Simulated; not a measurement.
# Structure search for HfBr₂F₂

These are results of an electronic-structure code, DFT PBE, scalar-relativistic, plane waves, PAW, not measurements. All cells share a 420 eV cutoff and Γ-centred k meshes spaced at most about 0.3 Å⁻¹ (about 0.25 or finer for metals, 2π included). No spin polarisation.

Energies over the elements count from the elements' standard structures at the same level (F₂ as a molecule), with no fitted energy shifts. The references include crystalline Br.

Temperature and zero-point effects are left out. The comparison covers the computed candidates alone. No dispersion correction is applied, so the spacing and binding between layers, chains or molecules are poorly described (P-3m1, I4/mmm at 17.3 Å³/atom, I4/mmm at 25.6 Å³/atom), and this can change margins and order among such cells. These runs have no spin–orbit coupling, which can matter for Hf. Kohn–Sham gaps at this level usually fall short of measured ones. The zero gap of P4/mbm may come from the functional, which often closes small gaps. The reference form of Br is held partly by dispersion forces, which this level lacks.

Invented guesses were relaxed alike, and ends that match in structure were merged. ΔE counts from the first row. Coordination counts Br or F atoms around Hf (for each partner element, those within 1.25 times its shortest distance or 1.15 times the sum of covalent radii, where it is the nearest in units of that sum or under 1.3; a plus sign parts groups by distance over the sum of covalent radii; the shortest distance is added where it exceeds 1.18 times the sum of covalent radii). The ends were matched against large subsets of the Crystallography Open Database and the Materials Project, so a missing match doesn't prove that a structure is unreported.

```
#            reached from  type and space group  atoms  Å³/atom     coordination  ΔE (meV/atom)  gap on mesh (eV)  in databases
1     MnH2O2 type (P-3m1)       P-3m1 (No. 164)      5     21.4            Hf 12              0              2.37      no match
2  Yb2CdPd2 type (P4/mbm)      P4/mbm (No. 127)     10     18.0           Hf 4+8            389              0.00      no match
3  SmGe2Rh2 type (I4/mmm)      I4/mmm (No. 139)      5     17.3             Hf 8           1415              0.00      no match
4  SrIn2Hg2 type (I4/mmm)      I4/mmm (No. 139)      5     25.6  Hf 8 from 2.8 Å           1619              0.00      no match
```

The lowest: Space group P-3m1 (No. 164), trigonal, a = 3.779 Å, c = 8.658 Å. Hf is surrounded by 6 F at 2.23 Å and 6 Br at 3.16 Å; around Br lie 4 F at 2.75–2.85 Å and 3 Hf at 3.16 Å; F has 3 Hf at 2.23 Å, 3 F at 2.37 Å and 4 Br at 2.75–2.85 Å. Its energy over the elements is −2.031 eV/atom. A negative formation energy is needed for stability but isn't enough: competing phases decide. An observed structure of this formula, if there is one, may be missing.

```cif
data_structure
_symmetry_space_group_name_H-M 'P 1'
_symmetry_Int_Tables_number 1
_cell_length_a 3.7786
_cell_length_b 3.7786
_cell_length_c 8.6579
_cell_angle_alpha 90.000
_cell_angle_beta 90.000
_cell_angle_gamma 120.000
_cell_volume 107.05
loop_
_atom_site_label
_atom_site_type_symbol
_atom_site_fract_x
_atom_site_fract_y
_atom_site_fract_z
_atom_site_occupancy
Hf1 Hf 0.00000 0.00000 0.00000 1
Br1 Br 0.33333 0.66667 0.26477 1
Br2 Br 0.66667 0.33333 0.73523 1
F1 F 0.33333 0.66667 0.94692 1
F2 F 0.66667 0.33333 0.05308 1
```

The second: Space group P4/mbm (No. 127), tetragonal, a = 5.937 Å, c = 5.096 Å. Around Hf lie 4 F at 2.17 Å and 8 Br at 3.35 Å; Br has 2 F at 2.79 Å, 5 Br at 3.03–3.08 Å, 4 F at 3.35 Å and 4 Hf at 3.35 Å; F is surrounded by 2 Hf at 2.17 Å, 2 Br at 2.79 Å, 5 F at 3.07–3.12 Å and 4 Br at 3.35 Å. Counting Br or F atoms around Hf, the first has Hf 12 and the second has Hf 4+8. Cells relaxed within their symmetry can be saddle points.

```
Hf Br F
1.0
     5.93749    0.00000    0.00000
     0.00000    5.93749    0.00000
     0.00000    0.00000    5.09604
Hf Br F
2 4 4
Direct
  0.00000 0.00000 0.00000
  0.50000 0.50000 0.00000
  0.31978 0.81978 0.50000
  0.81978 0.68022 0.50000
  0.18022 0.31978 0.50000
  0.68022 0.18022 0.50000
  0.31435 0.18565 0.00000
  0.81435 0.31435 0.00000
  0.18565 0.68565 0.00000
  0.68565 0.81435 0.00000
```

Some types were kept out of the candidates beforehand, so the set may lack a known form.
